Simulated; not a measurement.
Method: DFT PBE, scalar-relativistic, plane waves, PAW. Settings: cutoff 420 eV, Γ-centred meshes spaced at most about 0.3 Å⁻¹, and about 0.25 Å⁻¹ or finer for metals (2π included), Gaussian smearing. No spin polarisation.

These are static total energies at zero pressure.

Two forms of In2PtSe5 were relaxed alike.

A.

```yaml
crystal:
  lattice:
    - [3.94491, 0.00000, 0.00000]
    - [-1.97246, 3.41639, 0.00000]
    - [0.00000, 0.00000, 16.60354]
  atoms:
    - { symbol: In, position: [0.33333, 0.66667, 0.63586] }
    - { symbol: In, position: [0.66667, 0.33333, 0.37909] }
    - { symbol: Pt, position: [0.00000, 0.00000, 0.00997] }
    - { symbol: Se, position: [0.66667, 0.33333, 0.93758] }
    - { symbol: Se, position: [0.33333, 0.66667, 0.08262] }
    - { symbol: Se, position: [0.00000, 0.00000, 0.71563] }
    - { symbol: Se, position: [0.33333, 0.66667, 0.48245] }
    - { symbol: Se, position: [0.00000, 0.00000, 0.29480] }
```

B.

```yaml
crystal:
  lattice:
    - [1.95249, 1.12727, 16.04699]
    - [-1.95249, 1.12727, 16.04699]
    - [0.00000, -2.25454, 16.04699]
  atoms:
    - { symbol: In, position: [0.20613, 0.20613, 0.20613] }
    - { symbol: In, position: [0.79387, 0.79387, 0.79387] }
    - { symbol: Pt, position: [0.00000, 0.00000, 0.00000] }
    - { symbol: Se, position: [0.50000, 0.50000, 0.50000] }
    - { symbol: Se, position: [0.90194, 0.90194, 0.90194] }
    - { symbol: Se, position: [0.09806, 0.09806, 0.09806] }
    - { symbol: Se, position: [0.69206, 0.69206, 0.69206] }
    - { symbol: Se, position: [0.30794, 0.30794, 0.30794] }
```

**Question.** Which is lower in energy, and by how much?

**Answer.** They are level within the accuracy (4 meV/atom apart, with A the lower in these runs). A has space group P3m1 (No. 156), 28.0 Å³/atom and a gap of 0.85 eV on its mesh; B has space group R-3m (No. 166), 26.5 Å³/atom and no gap. Counting Se atoms around In and Pt (those within 1.25 times the shortest such distance or 1.15 times the sum of covalent radii; a plus sign parts nearer from farther groups; a slash parts the counts of unlike sites), A has In 4/6, Pt 6 and B has In 3+3, Pt 6. Both come from invented guesses.

The k mesh leaves some 4 meV/atom of noise in the energy of each metallic cell. Weakly bound directions are ill-defined at this level, which has no dispersion term (P3m1, R-3m), and this can change margins and order among such cells. These runs have no spin–orbit coupling, which can matter for Pt. Kohn–Sham gaps at this level usually fall short of measured ones. Cells relaxed within their symmetry can be saddle points.
